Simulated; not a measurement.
The calculation used DFT PBE, scalar-relativistic, plane waves, PAW. All cells share a 420 eV cutoff and Γ-centred k meshes spaced at most about 0.3 Å⁻¹ (about 0.25 or finer for metals, 2π included). No spin polarisation.

Each guess is relaxed in cell and atoms at zero pressure, on a coarse mesh first where it starts far from rest and then on a converged one. The steps can't lower the symmetry of the start, but it can rise. Energies are static (0 K, no zero-point motion).

Two unrelaxed guesses for TeS2F2:

Guess 1.

```
Te S F
1.0
    -2.11484    2.11484    5.06995
     2.11484   -2.11484    5.06995
     2.11484    2.11484   -5.06995
Te S F
1 2 2
Direct
  0.00000 0.00000 0.00000
  0.75000 0.25000 0.50000
  0.25000 0.75000 0.50000
  0.38837 0.38837 0.00000
  0.61163 0.61163 0.00000
```

Guess 2.

```
Te S F
1.0
    -2.19328    2.19328    5.25843
     2.19328   -2.19328    5.25843
     2.19328    2.19328   -5.25843
Te S F
1 2 2
Cartesian
  0.0000 0.0000 0.0000
  0.0000 0.0000 6.6190
  0.0000 0.0000 3.8979
  2.1933 0.0000 2.6292
  0.0000 2.1933 2.6292
```

Question: Where do they end, and which end is lower?

Answer: Guess 2 ends lower, by 55 meV/atom. Guess 1: I4/mmm at 18.1 Å³/atom → I4/mmm at 18.2 Å³/atom; Guess 2: I4/mmm at 20.2 Å³/atom → I4/mmm at 16.4 Å³/atom. The shortest distance is 2.05 Å (Te–F) in the end of guess 1 and 2.08 Å (S–S) in the end of guess 2. The end of guess 2 holds S–S pairs (shortest 2.08 Å); in the end of guess 1 the shortest S–S distance is 3.15 Å. End of guess 1. Conventional cell: a = 5.371 Å, c = 6.299 Å. Around Te lie 2 F at 2.05 Å and 8 S at 3.11 Å; S is surrounded by 4 F at 2.73 Å, 4 Te at 3.11 Å and 2 S at 3.15 Å; F is surrounded by 1 Te at 2.05 Å, 1 F at 2.20 Å and 4 S at 2.73 Å. End of guess 2. Conventional cell: a = 3.950 Å, c = 10.496 Å. Te is surrounded by 8 S at 2.98 Å and 8 F at 3.28 Å; S is surrounded by 1 S at 2.08 Å, 4 F at 2.53 Å and 4 Te at 2.98 Å; F is surrounded by 4 S at 2.53 Å, 4 F at 2.79 Å and 4 Te at 3.28 Å (long contacts).

Ends held by symmetry can be saddle points. Neither end is the lowest form computed: that has space group P6/mmm (No. 191) and lies 0.32 eV/atom below the better end. No dispersion correction is applied, so the spacing and binding between layers, chains or molecules are poorly described (I4/mmm at 16.4 Å³/atom, I4/mmm at 18.2 Å³/atom), and this can change margins and order among such cells. These runs have no spin–orbit coupling, which can matter for Te. Some structure types and database cells were kept out of the candidates from the start, so a known form may be missing.
